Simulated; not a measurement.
The calculation used DFT PBE, scalar-relativistic, plane waves, PAW. All cells share a 420 eV cutoff and Γ-centred k meshes spaced at most about 0.3 Å⁻¹ (about 0.25 or finer for metals, 2π included). No spin polarisation.

Temperature and zero-point effects are left out.

Two relaxed structures of Ba2Nb2SiN2:

A.

```cif
data_structure
_symmetry_space_group_name_H-M 'P4mm'
_symmetry_Int_Tables_number 99
_cell_length_a 5.0566
_cell_length_b 5.0566
_cell_length_c 6.5980
_cell_angle_alpha 90.000
_cell_angle_beta 90.000
_cell_angle_gamma 90.000
_cell_volume 168.71
loop_
_atom_site_label
_atom_site_type_symbol
_atom_site_symmetry_multiplicity
_atom_site_Wyckoff_symbol
_atom_site_fract_x
_atom_site_fract_y
_atom_site_fract_z
_atom_site_occupancy
Ba1 Ba 1 b 0.50000 0.50000 0.36773 1
Ba2 Ba 1 a 0.00000 0.00000 0.41682 1
Nb1 Nb 2 c 0.00000 0.50000 0.96643 1
Si1 Si 1 b 0.50000 0.50000 0.85514 1
N1 N 2 c 0.00000 0.50000 0.24041 1
```

B.

```cif
data_structure
_symmetry_space_group_name_H-M 'P-3m1'
_symmetry_Int_Tables_number 164
_cell_length_a 4.3951
_cell_length_b 4.3951
_cell_length_c 12.2806
_cell_angle_alpha 90.000
_cell_angle_beta 90.000
_cell_angle_gamma 120.000
_cell_volume 205.44
loop_
_atom_site_label
_atom_site_type_symbol
_atom_site_symmetry_multiplicity
_atom_site_Wyckoff_symbol
_atom_site_fract_x
_atom_site_fract_y
_atom_site_fract_z
_atom_site_occupancy
Ba1 Ba 2 c 0.00000 0.00000 0.21718 1
Nb1 Nb 2 d 0.33333 0.66667 0.56758 1
Si1 Si 1 b 0.00000 0.00000 0.50000 1
N1 N 2 d 0.33333 0.66667 0.71879 1
```

Question: Which is lower in energy, and by how much?

Answer: B is lower, by 176 meV/atom. A has space group P4mm (No. 99), 24.1 Å³/atom and no gap on its mesh; B has space group P-3m1 (No. 164), 29.3 Å³/atom and no gap. Counting Ba, Nb or Si atoms around N (for each partner element, those within 1.25 times its shortest distance or 1.15 times the sum of covalent radii, where it is the nearest in units of that sum or under 1.3; a plus sign parts groups by distance over the sum of covalent radii), A has N 1+4 and B has N 1+3. The lower one is the more open, so pressure narrows the difference. Both come from invented guesses.

Cells relaxed within their symmetry can be saddle points.
